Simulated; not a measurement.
An input:

```yaml
crystal:
  lattice:
    - [0.0, 2.8147752533, 2.8147752533]
    - [2.8147752533, 0.0, 2.8147752533]
    - [2.8147752533, 2.8147752533, 0.0]
  atoms:
    - { symbol: Ge, position: [0.5, 0.5, 0.5] }
    - { symbol: Ge, position: [0.75, 0.75, 0.75] }
hamiltonian:
  xc: lda
  pseudopotentials:
    kind: paw
    paw:
      Ge: "pseudopotentials/Ge.paw"
basis:
  ecutwfc: 420
  fft_grid_basis: typed
kpoints:
  mp_grid: { grid: [10, 10, 10], shift: [0, 0, 0] }
magnetization:
  spin_polarized: false
scf:
  occupations: { method: cold, width: 0.01 }
  lower_state_search: "off"
output:
  stress: true
```

and its output:

```
Warning: the record states the generating functional pbe (its physics header spells it `PBE`), which answers neither for hamiltonian.xc's functional nor for the lda family's — results may be inconsistent (PPs are generated against a specific XC)
Engine: dft, aarch64-unknown-linux-gnu
Pseudopotentials: kind: paw
Pseudopotential: Ge, paw, valence charge 14, recommended cutoff 420 eV (normal) 
Functional definition: SPW92
  exchange = slater_x
  correlation = pw_c
Crystal: 2 atoms, lattice volume = 44.603 Å³
Basis set: ecut = 420 eV, 893 PW (Γ)
Bands: 18, of which v1, the nominal top of the filled ones, is band 14 counted from 1 (13 counted from 0)
Symmetry: 48 space group operations
Space group: Fd-3m (ITA 227), of the structure as read, at distance tolerance 3.5e-5 Å
k-points: 47 of 1000
Non-local potential: Ge, projectors of the file, l = 0: 2, l = 1: 2, l = 2: 3, l = 3: 1
PAW form: soft (Blöchl's): semilocal exchange-correlation on the pseudo side does not see the compensation charge
PAW frozen core: Ge, regenerated for the run's functional, and the local potential with it (the file was generated under x = pbe(κ = 0.804, μ = 0.2195149727645171), c = pbe(β = 0.06672455060314922))
PAW one-centre angular grid: Ge, 590 points (default); XC on 64 Gauss nodes
Initial density: superposition of atomic densities (neutral atoms: chi_scale 0, normalization atom), corrected by the library's trained network
Initial wavefunctions: pseudopotential atomic-orbital guess
Functional: x = slater, c = lda
SCF iter   1: F=—  HF=-8431.438366 eV  |F-HF|=—  |Δ(HF+E_count)|=         —  Δρ=4.95e-3  dr2=4.36e-3  ethr=1.77e-3  ⟨swp⟩=6.0  Hψ=3948  notcnv=0
SCF iter   2: F=—  HF=-8431.436688 eV  |F-HF|=—  |Δ(HF+E_count)|=   1.68e-3  S|Δr|=    0.00e0  Δρ=2.51e-3  dr2=9.81e-4  ethr=1.56e-5  ⟨swp⟩=2.0  Hψ=1469  notcnv=0
SCF iter   3: F=—  HF=-8431.436617 eV  |F-HF|=—  |Δ(HF+E_count)|=   7.12e-5  S|Δr|=    0.00e0  Δρ=5.01e-4  dr2=5.53e-5  ethr=3.50e-6  ⟨swp⟩=2.0  Hψ=1676  notcnv=0
SCF iter   4: F=—  HF=-8431.436534 eV  |F-HF|=—  |Δ(HF+E_count)|=   8.30e-5  S|Δr|=    0.00e0  Δρ=1.34e-4  dr2=6.06e-6  ethr=1.97e-7  ⟨swp⟩=2.0  Hψ=1415  notcnv=0
SCF iter   5: F=-8431.436528 eV  HF=-8431.436528 eV  |F-HF|=1.22e-7  |Δ(HF+E_count)|=   5.58e-6  S|Δr|=    0.00e0  Δρ=1.21e-5  dr2=6.18e-8  ethr=3.57e-10  ⟨swp⟩=3.1  Hψ=3821  notcnv=0
SCF 1 converged in 5 iterations: F = -8431.436528 eV  dr2 = 6.18e-8
SCF converged after 5 iterations
Stability not checked: this state was not tested for a lower state beside it, because cold or Methfessel-Paxton smearing, or corrected tetrahedra, fill the levels in a way that the test cannot read (fill_not_monotonic; see scf.lower_state_search)
Free energy (F): -8431.436528 eV
Harris-Foulkes:  -8431.436528 eV  (|F-HF|=1.22e-7)
Internal energy: -8431.436521 eV  (E = F + TS)
E sigma→0 (E₀):  -8431.436525 eV
Entropy (-TS):   -0.000007 eV (-0.004 meV/atom)
Fermi energy:    8.464377 eV
Step filling:    the computed levels leave a gap of 0.0000 eV = 0.0 smearing widths at the electron count; against every level under it full and every level over it empty, smearing changes F+E_penalty+E_count by -7.34e-3 meV and its σ→0 estimate by -4.89e-3 meV
--- Per-component energies (eV) ---
  E_band       = -305.015843
  E_kinetic    = 224.468120
  E_local      = -4930.036421  (includes V_loc(G=0)·N_el)
  E_nonlocal   = 843.390196
  E_hartree    = 2161.095176
  E_xc         = -150.808815
  E_vxc        = -130.775693  (∫ρ·V_xc dr)
  E_paw        = -3882.733584  (= ΣΔE_a)
  E_vpaw       = -634.232011  (= ΣTr[D̂ρ^β])
  E_aug_tail   = 0.000646  (compensation charges beyond the density's cutoff)
  E_ewald      = -2700.628491
  E_core_change = 3.816652  (= ΣΔE_core)
  E_smearing   = -0.000007  (= −TS)
  E_closure    = -0.000000  (closes the sum)
  Σ components = -8431.436528   (vs F -8431.436528, Δ=0.00e0)
--- Stress (GPa, compression-positive) ---
       -0.286921      -0.000000       0.000000
        0.000000      -0.286921       0.000000
        0.000000       0.000000      -0.286921
  P = ⅓ Tr σ = -0.2869 GPa (-2.869 kbar)
```

Launched by

```sh
dft run input.yaml --threads 2 --pin off --max-ram 5120MiB --backend cpu --events-out ev --progress --plain --runs-dir out
```

On 2 threads of Arm Neoverse V1 (shared host) this took about 1.1 s of wall time and 2.1 s of CPU time, with 0.31 GiB at the peak.
